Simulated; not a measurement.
GaF₃: phonons across the zone

Method: DFT PBE, scalar-relativistic, plane waves, PAW. Cutoff 420 eV, 6×6×6 k-points (Γ-centred), fixed occupations. No spin polarisation. Phonons by linear response, acoustic sum rule imposed.

The cell, relaxed at this level:
```
Ga F
1.0
     7.36638    0.00000    0.00000
    -3.68319    6.37947    0.00000
     0.00000    0.00000    3.83002
Ga F
3 9
Direct
  0.50000 0.00000 0.00000
  0.50000 0.50000 0.00000
  0.00000 0.50000 0.00000
  0.50000 0.00000 0.50000
  0.58232 0.79116 0.00000
  0.41768 0.20884 0.00000
  0.20884 0.79116 0.00000
  0.79116 0.20884 0.00000
  0.50000 0.50000 0.50000
  0.20884 0.41768 0.00000
  0.79116 0.58232 0.00000
  0.00000 0.50000 0.50000
```

The cell was found from a structure generator's guess, not taken from experiment. The q mesh is coarse, so values between its points are rough.

Force constants from linear response on a 1×1×2 q mesh.

Path: Γ–M–K–Γ–A–L–H–A | L–M | H–K. Only the points of the 1×1×2 mesh were computed; the rest is interpolation, which is rough on so few points. At q = (0.000, 0.000, -0.500) a computed mode is imaginary, 57i cm⁻¹, so the cell is unstable at this level. Distance along the path (Å⁻¹), then the branches (cm⁻¹, negative for imaginary; the LO field is included):
```
0.000  0 0 0 91 98 98 137 137 160 180 180 181 181 189 189 194 198 198 202 208 208 248 292 320 350 368 372 390 513 526 526 533 541 583 583 612
0.123  19 23 42 89 97 98 134 137 159 178 179 180 180 189 189 194 198 198 200 208 219 249 293 319 345 365 377 390 510 526 526 533 536 582 588 614
0.246  36 42 79 83 93 99 124 136 157 176 178 179 180 188 190 195 197 197 198 208 242 253 296 316 332 351 392 393 496 526 527 529 532 581 597 619
0.369  50 51 86 87 100 108 112 134 156 175 177 180 182 188 190 192 195 197 197 208 259 268 298 312 316 332 394 416 473 526 527 528 531 579 604 624
0.492  50 58 83 98 98 100 122 129 155 174 176 180 186 187 188 190 196 196 197 208 264 285 296 309 311 317 395 438 451 526 526 528 531 578 607 626
0.564  53 59 82 95 96 100 124 132 155 175 176 180 186 186 187 190 196 196 197 211 260 289 292 306 311 322 394 441 452 520 526 528 530 582 607 624
0.635  60 62 80 89 93 101 129 137 153 176 178 181 182 186 186 191 196 196 197 217 255 282 297 305 310 326 391 447 456 505 526 529 530 591 607 622
0.706  66 68 76 82 89 101 132 143 151 176 179 181 182 185 185 191 196 196 196 223 253 269 305 306 310 325 389 456 461 487 526 529 530 599 607 620
0.777  71 71 76 76 86 101 134 147 147 175 178 183 183 184 184 191 196 196 196 226 259 259 307 307 318 318 388 467 467 469 526 530 530 604 604 619
0.919  58 70 71 82 100 101 123 141 153 176 179 180 181 186 186 191 195 196 197 222 244 286 291 304 311 336 390 431 484 491 526 528 531 595 606 620
1.061  42 51 75 91 94 100 118 138 156 177 177 179 180 188 190 193 195 197 197 217 235 263 296 315 321 352 391 400 498 514 526 527 532 589 598 618
1.203  22 27 48 88 96 98 132 137 159 178 179 179 180 189 189 194 198 198 199 212 219 250 294 318 343 364 378 390 509 526 526 533 533 585 588 614
1.345  0 0 0 91 98 98 137 137 160 180 180 181 181 189 189 194 198 198 202 208 208 248 292 320 350 368 372 390 513 526 526 533 541 583 583 612
1.448  16 16 44 93 107 107 137 137 153 174 174 181 183 183 184 184 200 208 208 213 213 291 292 320 350 368 372 372 513 513 516 516 541 590 590 634
1.653  44 44 105 114 118 118 125 148 148 152 152 181 183 183 207 207 212 212 222 239 239 291 301 318 347 368 368 368 468 468 512 512 540 614 614 621
1.858  56 56 57 70 70 121 157 157 171 171 181 181 182 182 206 206 244 258 258 267 267 287 315 326 342 363 363 367 417 417 510 510 539 598 627 627
2.063  -50 -47 -47 76 76 130 165 165 177 177 182 183 183 206 206 206 262 269 269 280 308 308 314 339 354 359 359 367 381 381 510 510 538 577 629 629
2.227  -56 -54 -53 78 80 130 166 167 172 172 179 187 192 206 208 210 267 270 270 276 313 315 315 337 355 358 358 370 376 377 506 509 537 575 630 630
2.350  -56 -38 -37 84 98 122 151 155 159 169 178 192 209 210 218 226 266 268 268 274 310 316 319 326 343 354 357 373 387 388 488 503 530 588 631 633
2.473  -57 37 41 91 115 119 128 134 151 171 178 193 220 224 229 250 259 261 268 273 302 310 318 324 327 348 359 374 401 410 463 487 525 600 634 638
2.597  -57 73 77 91 103 109 118 132 143 172 178 194 237 238 241 249 251 259 271 273 296 301 309 319 331 340 360 374 418 436 440 463 523 607 637 641
2.694  -56 80 90 91 91 102 118 134 141 173 176 196 243 243 244 247 248 251 273 277 296 298 306 319 332 338 359 375 425 430 451 451 522 608 637 642
2.765  -50 70 80 93 100 111 114 137 138 165 182 205 238 239 239 247 250 251 271 283 295 295 310 320 332 337 354 381 420 426 455 457 515 612 635 643
2.836  -35 59 70 97 108 109 120 134 143 152 196 214 230 234 236 239 253 255 267 292 293 295 313 322 332 336 348 390 414 420 461 466 502 617 631 644
2.907  25 46 59 101 104 115 128 132 138 145 212 223 223 229 230 232 256 259 262 292 293 302 310 324 332 334 344 398 410 414 467 476 488 623 627 645
3.014  20 33 71 101 104 108 132 133 141 144 212 213 222 226 237 240 252 261 263 292 294 296 315 323 331 336 345 397 404 422 458 481 492 620 629 645
3.156  -37 -30 70 99 104 109 131 142 146 156 189 209 211 218 238 252 265 265 265 269 298 301 320 325 331 345 349 388 392 425 451 493 511 608 633 641
3.298  -50 -47 -10 87 102 120 142 154 160 169 174 200 208 208 222 233 263 268 268 273 308 317 320 321 343 353 354 380 382 396 481 503 527 592 632 635
3.440  -56 -54 -52 78 81 130 165 167 169 173 178 188 193 206 209 210 267 270 270 276 313 315 315 337 354 357 358 370 376 378 505 509 537 576 630 630
3.511  -57 84 88 90 93 99 119 134 141 172 178 194 244 244 245 246 246 252 273 276 296 299 305 319 333 338 360 374 426 431 450 450 523 608 637 641
3.716  -16 82 93 94 95 100 122 135 139 172 178 185 231 235 236 238 248 250 270 278 293 297 300 311 318 321 365 391 439 439 450 454 523 613 640 641
3.921  72 88 96 101 106 107 130 137 141 158 171 178 198 207 215 224 231 243 250 254 282 284 297 306 307 313 376 419 450 461 469 470 524 617 636 642
4.126  58 96 98 100 106 125 128 129 143 158 166 171 176 178 194 205 208 214 226 227 267 284 296 308 309 316 389 434 450 498 503 506 526 603 620 635
4.331  50 58 83 98 98 100 122 129 155 174 176 180 186 187 188 190 196 196 197 208 264 285 296 309 311 317 395 438 451 526 526 528 531 578 607 626
4.434  45 45 59 102 102 115 133 133 133 146 216 221 221 225 229 229 254 259 259 293 293 307 307 317 328 328 346 405 413 413 468 482 482 626 626 645
4.639  73 73 82 100 100 106 133 133 142 146 204 204 209 221 221 226 233 247 247 280 294 294 302 302 312 312 358 428 428 436 468 488 488 630 630 645
4.844  79 79 95 110 115 115 135 135 146 155 170 170 187 198 209 209 223 223 226 243 271 271 304 304 315 315 374 451 451 469 480 501 501 627 627 637
5.049  75 75 84 84 88 109 134 146 146 169 171 171 179 184 196 196 198 198 210 226 260 260 306 306 318 318 386 466 466 469 519 523 523 609 609 622
```

Run time: the PBE phonon run behind this took 13 min on 4 threads of Arm Neoverse V1, with a peak memory of 4.6 GiB. Command: `dft run input.yaml --threads 4 --pin off --max-ram 8192MiB --backend cpu --events-out ev --progress --plain --runs-dir out`. The host was shared with other jobs. The program was a development build.
